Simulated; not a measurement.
Computed with DFT PBE, scalar-relativistic, plane waves, PAW. Plane waves to 420 eV, a 6×6×6 mesh through Γ for the 8-atom cell and 0.02 eV Gaussian smearing; no spin polarisation.

The zero of energy is the elements' standard structures at the same level; no fitted shifts are applied.

Task: Find a candidate cubic semiconductor made of Cd, Mg and Se, with a gap near 1.0 eV, a formation energy near −0.79 eV/atom and about 29 Å³ per atom, in a cell of 8 atoms. Its symmetry should be P-43m (No. 215).

Result: MgCd3Se4, space group P-43m (No. 215). Mg is surrounded by 4 Se at 2.60 Å; Cd is surrounded by 4 Se at 2.68 Å; around Se lie 1 Mg at 2.60 Å and 3 Cd at 2.68 Å.

```cif
data_structure
_symmetry_space_group_name_H-M 'P-43m'
_symmetry_Int_Tables_number 215
_cell_length_a 6.1445
_cell_length_b 6.1445
_cell_length_c 6.1445
_cell_angle_alpha 90.000
_cell_angle_beta 90.000
_cell_angle_gamma 90.000
_cell_volume 231.98
loop_
_atom_site_label
_atom_site_type_symbol
_atom_site_symmetry_multiplicity
_atom_site_Wyckoff_symbol
_atom_site_fract_x
_atom_site_fract_y
_atom_site_fract_z
_atom_site_occupancy
Mg1 Mg 1 a 0.00000 0.00000 0.00000 1
Cd1 Cd 3 c 0.50000 0.00000 0.50000 1
Se1 Se 4 e 0.75537 0.75537 0.24463 1
```

The volume per atom is 29.00 Å³. The density is 4.85 g/cm³. The energy over the elements is −0.786 eV/atom. The gap on the 6×6×6 mesh of the 8-atom cell is 0.99 eV.

The structure comes from a proposed guess, relaxed at this level; another structure or a mixture of phases may lie lower. Other answers may fit too; this one was computed.

Kohn–Sham gaps at this level usually fall short of measured ones. The reference form of Se is held partly by dispersion forces, which this level lacks. Symmetry constrained the relaxation, so the result can be a saddle point.

Timing: of two of the runs behind this (PBE cell relaxation; inputs of 8 atoms), the shorter took 22 s of wall time and the longer 2.9 min, on one thread of Arm Neoverse V1. Launch command: `dft run input.yaml --threads 1 --pin off --max-ram 2560MiB --backend cpu --events-out ev --progress --plain --runs-dir out`. The hosts were shared, and the program was a development build.
